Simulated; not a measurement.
These are results of DFT PBE, scalar-relativistic, plane waves, PAW, not measurements. All cells share a 420 eV cutoff and Γ-centred k meshes spaced at most about 0.3 Å⁻¹ (about 0.25 or finer for metals, 2π included). Collinear spin in cells that started with moments and kept them past the coarse steps, no spin elsewhere.

These are static total energies at zero pressure.

Compare these two cells of TiTeAs₃, each relaxed at this level.

A. (site moments Ti 1.8 μB)

```yaml
crystal:
  lattice:
    - [5.21770, 0.00000, 0.00000]
    - [0.00000, 5.21770, 0.00000]
    - [0.00000, 0.00000, 5.21770]
  atoms:
    - { symbol: Ti, position: [0.00000, 0.00000, 0.00000] }
    - { symbol: Te, position: [0.50000, 0.50000, 0.50000] }
    - { symbol: As, position: [0.00000, 0.50000, 0.50000] }
    - { symbol: As, position: [0.50000, 0.00000, 0.50000] }
    - { symbol: As, position: [0.50000, 0.50000, 0.00000] }
```

B. (no spin)

```yaml
crystal:
  lattice:
    - [3.04388, 1.75739, 3.72731]
    - [-3.04388, 1.75739, 3.72731]
    - [0.00000, -3.51477, 3.72731]
  atoms:
    - { symbol: Ti, position: [0.50000, 0.50000, 0.50000] }
    - { symbol: Te, position: [0.00000, 0.00000, 0.00000] }
    - { symbol: As, position: [0.50000, 0.50000, 0.00000] }
    - { symbol: As, position: [0.00000, 0.50000, 0.50000] }
    - { symbol: As, position: [0.50000, 0.00000, 0.50000] }
```

Question: Which form is favoured at zero pressure, and by what margin per atom?

Answer: B is lower, by 1.06 eV/atom. A has the cubic perovskite type, space group Pm-3m (No. 221), 28.4 Å³/atom and no gap on its mesh; B has space group R-3m (No. 166), 23.9 Å³/atom and no gap. Counting As atoms around Te and Ti (those within 1.25 times the shortest such distance or 1.15 times the sum of covalent radii, 1.27 where that leaves under three; the shortest distance is added where it exceeds 1.18 times the sum of covalent radii), A has Ti 12 from 3.7 Å, Te 6 and B has Ti 6, Te 6 from 3.0 Å. Their magnetic states differ too. The denser one is the lower, and pressure would at first widen the difference. Even the lower one lies +0.07 eV/atom against the reference forms of the elements (uncorrected), so neither is stable at this level. In A, Ti has 12 As at 3.69 Å; Te is surrounded by 6 As at 2.61 Å; As has 2 Te at 2.61 Å, 4 Ti at 3.69 Å and 8 As at 3.69 Å. In B, Ti has 6 As at 2.56 Å; Te has 6 As at 3.04 Å; As is surrounded by 2 Ti at 2.56 Å, 2 Te at 3.04 Å and 4 As at 3.04 Å. Both come from invented guesses. A third cell relaxed alike, in Pmmm, lies 106 meV/atom below the lower of the two.

Spin–orbit coupling, which can matter for Te, is left out. The magnetic state reached may not be the lowest. Cells relaxed within their symmetry can be saddle points. Some types were kept out of the candidates beforehand, so the set may lack a known form.

Timing: 3 of the runs behind this (PBE cell relaxation; inputs of 5 atoms) needed 2.1 to 6.6 min of wall time each, on one thread of Arm Neoverse V1. Launch command: `dft run input.yaml --threads 1 --pin off --max-ram 2560MiB --backend cpu --events-out ev --progress --plain --runs-dir out`. The hosts were shared with other jobs. The program was a development build.
